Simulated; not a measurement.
**Relativity in ZrSi**

```yaml
crystal:
  lattice:
    - [0.00000, 3.04320, 3.04320]
    - [3.04320, 0.00000, 3.04320]
    - [3.04320, 3.04320, 0.00000]
  atoms:
    - { symbol: Zr, position: [0.00000, 0.00000, 0.00000] }
    - { symbol: Si, position: [0.25000, 0.25000, 0.25000] }
```

Atoms are numbered in the order listed.

Conventional cell: a = 6.086 Å, b = 6.086 Å, c = 6.086 Å, α = 90.00°, β = 90.00°, γ = 90.00°. Zr (atom 1) is surrounded by 4 Si at 2.64 Å. Si (atom 2) is surrounded by 4 Zr at 2.64 Å.

The cell was built from the zincblende type and relaxed in the same program, and has space group F-43m; it needn't be a known or the stable phase.

One fixed cell is solved with PBE by PAW with the default files under different relativistic treatments. Pressure is positive in compression.

Settings: a Γ-centred 10×10×10 k mesh, Fermi–Dirac smearing of 0.03 eV, cutoff 420 eV, no spin polarisation.

Gaps under 0.4 eV may close at points that the mesh misses.

```tsv
setting	P (GPa)	gap over the k mesh and a high-symmetry path (eV)	lowest level at Γ above −25 eV, from the valence-band top or, without a gap, the Fermi level (eV)
scalar-relativistic	-0.01	0.03	-7.67
with spin–orbit coupling	-0.03	0.03	-7.68
```

Cost: of two timed runs behind this (inputs of 2 atoms), the shorter took 25 s of wall time and the longer 27 s, on one thread of Arm Neoverse V1 (where recorded). Launch command: `dft run input.yaml --threads 1 --pin off --max-ram 2048MiB --backend cpu --events-out ev --progress --plain --runs-dir out`. Some hosts were shared, and the program was a development build.
